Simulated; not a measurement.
**LiIn: a short molecular-dynamics run**

A trajectory of LiIn, a slab with 8 atoms that was not relaxed first: 60 steps of 1 fs under a Langevin thermostat at 900 K.

All numbers below are computed with an electronic-structure code (DFT PBE, plane waves, PAW, scalar-relativistic, no spin polarisation).

## (1) Starting point

The cell holds 8 atoms (In4Li4): a = 4.775 Å, b = 5.026 Å, c = 19.616 Å, α = 90.00°, β = 90.00°, γ = 58.72°.

As a file:

```
In Li
1.0
     4.77529    0.00000    0.00000
     2.60969   -4.29494    0.00000
     0.00000    0.00000   19.61567
In Li
4 4
Direct
  0.24988 0.19018 0.12538
  0.59161 0.49729 0.31884
  0.56525 0.54964 0.18663
  0.95028 0.83470 0.38326
  0.55607 0.54132 0.01754
  0.92712 0.84656 0.22727
  0.87798 0.89236 0.07743
  0.27540 0.20497 0.27959
```

## (2) Dynamics

Input file input.yaml:

```yaml
crystal:
  lattice:
    - [4.775292, 0.0, 0.0]
    - [2.609694, -4.294942, 0.0]
    - [0.0, 0.0, 19.615673]
  atoms:
    - { symbol: In, position: [0.24988, 0.190182, 0.125379] }
    - { symbol: In, position: [0.59161, 0.497287, 0.318837] }
    - { symbol: In, position: [0.565248, 0.549644, 0.186633] }
    - { symbol: In, position: [0.95028, 0.834699, 0.38326] }
    - { symbol: Li, position: [0.556066, 0.541322, 0.01754] }
    - { symbol: Li, position: [0.927125, 0.846562, 0.227266] }
    - { symbol: Li, position: [0.877976, 0.892364, 0.077429] }
    - { symbol: Li, position: [0.275402, 0.204971, 0.279587] }
kpoints:
  mp_grid: { grid: [4, 4, 1] }
magnetization:
  spin_polarized: false
scf:
  occupations: { method: cold, width: 0.15 }
hamiltonian:
  pseudopotentials: { kind: paw }
  xc: pbe
basis:
  ecutwfc: 420
md:
  timestep: 1.0
  n_steps: 60
  ensemble: nvt_langevin
  temperature: 900.0
  initial_velocities: maxwell_boltzmann
  seed: 42924
```

On the command line:

```console
> dft run input.yaml --threads 2 --pin off --max-ram 2560MiB --backend cpu --events-out ev --progress --plain --runs-dir out
```

Before running it: what results should come out? Wanted: temperature, first and last step; temperature, second half; potential energy, second half; mean square displacement, second half.

The runs gave:

| quantity | value |
| --- | --- |
| length | 60 steps of 1 fs |
| temperature, first and last step | 788 and 801 K |
| temperature, second half | mean 846 K, from 738 to 1027 K |
| potential energy, second half | +5 meV/atom from the start |
| mean square displacement, second half | Li 0.285, In 0.038 Å² |

**Reading.** Against a set 900 K the second half averages 846 K with a spread of 75 K (in equilibrium 8 atoms would scatter by about 260 K, over a far longer run). The farthest move is 1.01 Å against a mean nearest distance of 2.7 Å: a large displacement, and the run is too short to tell whether atoms leave their places. A run of 60 fs with 8 atoms shows the motion but fixes no equilibrium value.

Timing: the run behind this (8 atoms in its input) took 4.4 min on 2 threads (processor not recorded). The program was a development build.
